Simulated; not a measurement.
This input for WP2 (CdI2-type structure) was spoiled on purpose:

```yaml
crystal:
  lattice:
    - [3.136508294863, -2.886755926109e-11, 0.0]
    - [-1.568254147407, 2.716295862546, 0.0]
    - [0.0, 0.0, 5.2336613063]
  atoms:
    - { symbol: W, position: [0.0, 0.0, 0.0] }
    - { symbol: P, position: [0.3333333333333, 0.6666666666667, 0.3207620129] }
    - { symbol: P, position: [0.6666666666667, 0.3333333333333, 0.6792379871] }
basis:
  ecutwfc: 420
  ecutrho_ratio: 4
kpoints:
  mp_grid: { grid: [12, 12, 8] }
hamiltonian:
  xc: pbe
scf:
  occupations: { method: gaussian, width: 0.05 }
  max_iter: 100
output:
  forces: true
  stress: true
total_charge: 0.5
```

Launched as:
```sh
dft run input.yaml --threads 2 --pin off --max-ram 2662MiB --backend cpu --events-out ev --progress --plain --runs-dir out
```

What the program printed:

SCF trace (energy estimate counted from the last row):
| iteration | ΔE (eV) | density residual (eV) |
| --- | --- | --- |
| 1 | -0.715 | 4.99e0 |
| 2 | -0.202 | 1.42e0 |
| 3 | -3.5e-03 | 2.40e-2 |
| 4 | -2.0e-05 | 3.05e-4 |
| 5 | -4.0e-06 | 1.65e-5 |
| 6 | 1.0e-06 | 7.45e-7 |
| 7 | 0.000 | 2.72e-8 |

```
SCF 1 converged in 7 iterations: F = -11904.030338 eV  dr2 = 2.72e-8
SCF converged after 7 iterations
Free energy (F): -11904.030338 eV
E sigma→0 (E₀):  -11904.029346 eV
Entropy (-TS):   -0.001984 eV (-0.661 meV/atom)
Fermi energy:    14.525199 eV
--- Forces (eV/Å), atoms counted from 1 ---
  atom   1  W      0.00000000     0.00000000     0.00000000
  atom   2  P      0.00000000     0.00000000     0.34281183
  atom   3  P      0.00000000     0.00000000    -0.34281183
--- Stress (GPa, compression-positive) ---
        3.267925       0.000000       0.000000
        0.000000       3.267925       0.000000
        0.000000       0.000000       9.289177
  P = ⅓ Tr σ = 5.2750 GPa (52.750 kbar)
```

Problem. What is wrong with it?

Solution. A charge that the system can't hold. Against the sound input: total_charge: 0.5 (the cap on iterations is only a precaution).

The run converged all the same; its pressure of 5 GPa shows the fault against the sound run's. The net charge is balanced by a uniform background. Cost: 2.8 s on 2 threads of Arm Neoverse V1, with other jobs on the host, peak memory 0.37 GiB. The run before the change (PBE, 420 eV, 12×12×8 mesh) gave:

| run | P (GPa) | gap on the mesh (eV) | cell moment (μB) | largest force component (eV/Å) |
| --- | --- | --- | --- | --- |
| sound | 0.0 | metal | – | 0.000 |
| spoiled | 5.3 | metal | – | 0.343 |

This is a trial structure; measured cells of the compound in the Crystallography Open Database are in space groups C2/m, Cmc21.
